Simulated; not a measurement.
```yaml
crystal:
  lattice:
    - [1.624478435, 0.9378930617, 5.8974766165]
    - [-1.624478435, 0.9378930617, 5.8974766165]
    - [0.0, -1.8757861235, 5.8974766165]
  atoms:
    - { symbol: Na, position: [0.5, 0.5, 0.5] }
    - { symbol: Lu, position: [0.0, 0.0, 0.0] }
    - { symbol: O, position: [0.2667, 0.2667, 0.2667] }
    - { symbol: O, position: [0.7333, 0.7333, 0.7333] }
basis:
  ecutwfc: 420
  ecutrho_ratio: 4
kpoints:
  mp_grid: { grid: [12, 12, 12] }
hamiltonian:
  xc: pbesol
scf:
  occupations: { method: gaussian, width: 0.05 }
output:
  forces: true
  stress: true
  eigenvalues: true
relax:
  f_tol: 0.01
  max_steps: 60
  cell: { stress_tol: 0.04 }
```

Q: What does this input ask for?

A: It asks for a full relaxation of cell and atoms of NaLuO2 with PBEsol (scalar-relativistic), a cutoff of 420 eV (density cutoff 4 times that), a Γ-centred 12×12×12 mesh and Gaussian smearing of 0.05 eV, without spin polarisation. Stop at forces under 0.01 eV/Å and stress under 0.04 GPa, or after 60 steps. Forces, stress and eigenvalues are wanted.

Q: How large is the problem?

A: 46 valence electrons, 1039 plane waves at Γ (in the final cell), 12 symmetry operations and 189 irreducible k-points; it took 49 SCF iterations in all.

It took of the order of 2.9 core-minutes on a shared host.

The start was a prototype's sites filled with these elements, not a measured cell.
